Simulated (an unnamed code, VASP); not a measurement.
## One calculation of BeC2, two programs

The input INCAR:

```
PREC     = Accurate       # precision mode
ENCUT    = 520            # plane-wave cutoff, eV
EDIFF    = 1E-6           # SCF threshold, eV
ISMEAR   = 0              # smearing method
SIGMA    = 0.1            # smearing width, eV
LREAL    = False          # projectors in reciprocal space
LASPH    = True           # aspherical terms in the spheres
NELM     = 80             # most SCF steps
ALGO     = Normal         # electronic algorithm
ISIF     = 2              # what is computed and relaxed
LWAVE    = False          # write WAVECAR
LCHARG   = False          # write CHGCAR
GGA      = PS             # functional
NBANDS   = 12             # bands
```

Contents of KPOINTS:

```
regular mesh
0
Gamma
  8 8 8
```

The input POSCAR:

```
BeC2
1.0
   -1.5568744824      1.5568744824      2.5773090488
    1.5568744824     -1.5568744824      2.5773090488
    1.5568744824      1.5568744824     -2.5773090488
Be C
1 2
Direct
    0.0000000000      0.0000000000      0.0000000000
    0.5978927200      0.5978927200      0.0000000000
    0.4021072800      0.4021072800      0.0000000000
```

Input for the unnamed code:

```yaml
crystal:
  lattice:
    - [-1.5568744824, 1.5568744824, 2.5773090488]
    - [1.5568744824, -1.5568744824, 2.5773090488]
    - [1.5568744824, 1.5568744824, -2.5773090488]
  atoms:
    - { symbol: Be, position: [0.0, 0.0, 0.0] }
    - { symbol: C, position: [0.59789272, 0.59789272, 0.0] }
    - { symbol: C, position: [0.40210728, 0.40210728, 0.0] }
basis:
  ecutwfc: 420
kpoints:
  mp_grid: { grid: [8, 8, 8] }
hamiltonian:
  xc: pbesol
scf:
  occupations: { method: gaussian, width: 0.1 }
output:
  forces: true
  stress: true
  eigenvalues: true
```

The cell comes from a database or a generator and needn't be the stable form of this composition.

Alike in both runs: task single point; functional PBEsol; k mesh 8 × 8 × 8; occupations gaussian, width 0.1 eV; no spin polarisation.

|  | VASP | unnamed code |
| --- | --- | --- |
| version | VASP 6.6.1 | unnamed code |
| potentials or method | VASP PAW PBE potentials, release 64 (Be, C) | scalar-relativistic, plane waves, PAW |
| plane-wave cutoff (eV) | 520 | 420 |
| valence electrons in the cell | 10 | 10 |

```csv
,VASP,unnamed code,unnamed code less VASP
gap on the k mesh at the Fermi level (eV),1.11,1.10,-0.007
least direct gap on the mesh (eV),1.50,1.50,+0.007
rms of the force components (eV/Å),20.613,20.054,-0.5598
```

Atom by atom the forces differ by 0.560 eV/Å (rms over components).

Caveats: the standard files for N, O and F lose accuracy on very short bonds; the PAW data sets were made with another functional, which shifts forces and pressure a little (VASP). A k mesh can miss the band edges. A hybrid or GW would open this gap; PBEsol tends to underestimate it.
